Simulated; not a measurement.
An input:

```yaml
crystal:
  lattice:
    - [2.8358670347, 0.0, 0.0]
    - [-1.4179335174, 2.4559328938, 0.0]
    - [0.0, 0.0, 5.1856460566]
  atoms:
    - { symbol: Nb, position: [0.3333333333, 0.6666666667, 0.25] }
    - { symbol: Nb, position: [0.6666666667, 0.3333333333, 0.75] }
hamiltonian:
  xc: pbesol
  pseudopotentials:
    kind: paw
    paw:
      Nb: "pseudopotentials/Nb.paw"
basis:
  ecutwfc: 420
  fft_grid_basis: typed
kpoints:
  mp_grid: { grid: [21, 21, 10], shift: [0, 0, 0] }
magnetization:
  spin_polarized: false
scf:
  occupations: { method: fermi_dirac, width: 0.1 }
output:
  write_density: true
  write_potential: true
  elf: true
  volumetric_format: npy
```

and its output:

```
Warning: the record states the generating functional pbe (its physics header spells it `PBE`), which answers neither for hamiltonian.xc's functional nor for the pbesol family's — results may be inconsistent (PPs are generated against a specific XC)
Engine: dft, x86_64-unknown-linux-gnu
Pseudopotentials: kind: paw
Pseudopotential: Nb, paw, valence charge 13, recommended cutoff 420 eV (normal) 
Functional definition: PBEsol
  exchange = pbesol_x
  correlation = pbesol_c
Crystal: 2 atoms, lattice volume = 36.116 Å³
Basis set: ecut = 420 eV, 701 PW (Γ)
Bands: 17, of which v1, the nominal top of the filled ones, is band 13 counted from 1 (12 counted from 0)
Symmetry: 24 space group operations
Space group: P63/mmc (ITA 194), of the structure as read, at distance tolerance 3.3e-5 Å
k-points: 288 of 4410
Non-local potential: Nb, projectors of the file, l = 0: 3, l = 1: 2, l = 2: 2, l = 3: 1
PAW form: soft (Blöchl's): semilocal exchange-correlation on the pseudo side does not see the compensation charge
PAW frozen core: Nb, regenerated for the run's functional, and the local potential with it (the file was generated under x = pbe(κ = 0.804, μ = 0.2195149727645171), c = pbe(β = 0.06672455060314922))
PAW one-centre angular grid: Nb, 590 points (default); XC on 64 Gauss nodes
Initial density: superposition of atomic densities (neutral atoms: chi_scale 0, normalization atom), corrected by the library's trained network
Initial wavefunctions: pseudopotential atomic-orbital guess
Functional: x = pbesol(κ = 0.804, μ = 0.12345679012345678), c = pbesol(β = 0.046)
SCF iter   1: F=—  HF=-8990.329913 eV  |F-HF|=—  |Δ(HF+E_count)|=         —  Δρ=4.21e-3  dr2=4.59e-3  ethr=1.77e-3  ⟨swp⟩=5.0  Hψ=21757  notcnv=0
SCF iter   2: F=—  HF=-8990.328990 eV  |F-HF|=—  |Δ(HF+E_count)|=   9.23e-4  Δρ=2.57e-3  dr2=1.87e-3  ethr=1.77e-5  ⟨swp⟩=1.5  Hψ=7845  notcnv=0
SCF iter   3: F=—  HF=-8990.328545 eV  |F-HF|=—  |Δ(HF+E_count)|=   4.45e-4  Δρ=3.46e-4  dr2=3.17e-5  ethr=7.18e-6  ⟨swp⟩=2.0  Hψ=5800  notcnv=0
SCF iter   4: F=—  HF=-8990.328539 eV  |F-HF|=—  |Δ(HF+E_count)|=   5.61e-6  Δρ=1.33e-4  dr2=2.82e-6  ethr=1.22e-7  ⟨swp⟩=2.0  Hψ=7390  notcnv=0
iter 5 did not close the SCF: its close was put off for the readings that it lacked (scf_convergence_deferred on its scf_iter line)
SCF iter   5: F=-8990.328539 eV  HF=-8990.328539 eV  |F-HF|=2.67e-8  |Δ(HF+E_count)|=   3.82e-7  Δρ=1.64e-5  dr2=5.11e-8  ethr=1.09e-8  ⟨swp⟩=2.3  Hψ=8243  notcnv=0
SCF iter   6: F=-8990.328539 eV  HF=-8990.328539 eV  |F-HF|=8.64e-10  |Δ(HF+E_count)|=   1.35e-8  Δρ=2.10e-6  dr2=1.76e-9  ethr=1.97e-10  ⟨swp⟩=1.0  Hψ=14997  notcnv=0
SCF 1 converged in 6 iterations: F = -8990.328539 eV  dr2 = 1.76e-9
SCF converged after 6 iterations
Free energy (F): -8990.328539 eV
Harris-Foulkes:  -8990.328539 eV  (|F-HF|=8.64e-10)
Internal energy: -8990.239091 eV  (E = F + TS)
E sigma→0 (E₀):  -8990.283815 eV
Entropy (-TS):   -0.089447 eV (-44.724 meV/atom)
Fermi energy:    17.955504 eV
--- Per-component energies (eV) ---
  E_band       = -137.658677
  E_kinetic    = 791.199947
  E_local      = -1404.933636  (includes V_loc(G=0)·N_el)
  E_nonlocal   = 243.826262
  E_hartree    = 437.803633
  E_xc         = -349.095453
  E_vxc        = -425.185156  (∫ρ·V_xc dr)
  E_paw        = -6035.775694  (= ΣΔE_a)
  E_vpaw       = -218.172732  (= ΣTr[D̂ρ^β])
  E_aug_tail   = 0.000011  (compensation charges beyond the density's cutoff)
  E_ewald      = -2673.641580
  E_core_change = 0.377418  (= ΣΔE_core)
  E_smearing   = -0.089447  (= −TS)
  E_closure    = -0.000000  (closes the sum)
  Σ components = -8990.328539   (vs F -8990.328539, Δ=0.00e0)
--- Band table (eV; the first three rows and the last of 288) ---
  k-point 0: bands = ["-36.6362", "-36.4927", "-13.2115", "-12.1750", "-11.9344", "-11.9344", "-11.8427", "-11.8427", "11.6769", "13.9659", "16.9088", "18.2601", "18.2601", "18.4828", "18.7216", "18.7216", "20.6116"]
  k-point 1: bands = ["-36.6328", "-36.4962", "-13.1876", "-12.2021", "-11.9322", "-11.9322", "-11.8450", "-11.8450", "11.7606", "13.9630", "16.8774", "18.2527", "18.2527", "18.3053", "18.6940", "18.6940", "20.6791"]
  k-point 2: bands = ["-36.6227", "-36.5066", "-13.1179", "-12.2800", "-11.9257", "-11.9257", "-11.8515", "-11.8515", "12.0031", "13.9408", "16.7941", "17.8579", "18.2392", "18.2392", "18.6192", "18.6192", "20.8670"]
  k-point 287: bands = ["-36.3004", "-36.3004", "-13.0110", "-13.0110", "-12.8968", "-12.8968", "-12.3184", "-12.3184", "15.7187", "15.7187", "16.1330", "16.1330", "17.5898", "17.5898", "19.1153", "19.1153", "22.3977"]
```

Run time: the run behind this (2 atoms in its input) took 3.5 s (wall time) on 2 threads of Intel Xeon Platinum 8375C (Ice Lake). The host was shared, and the program was a development build.
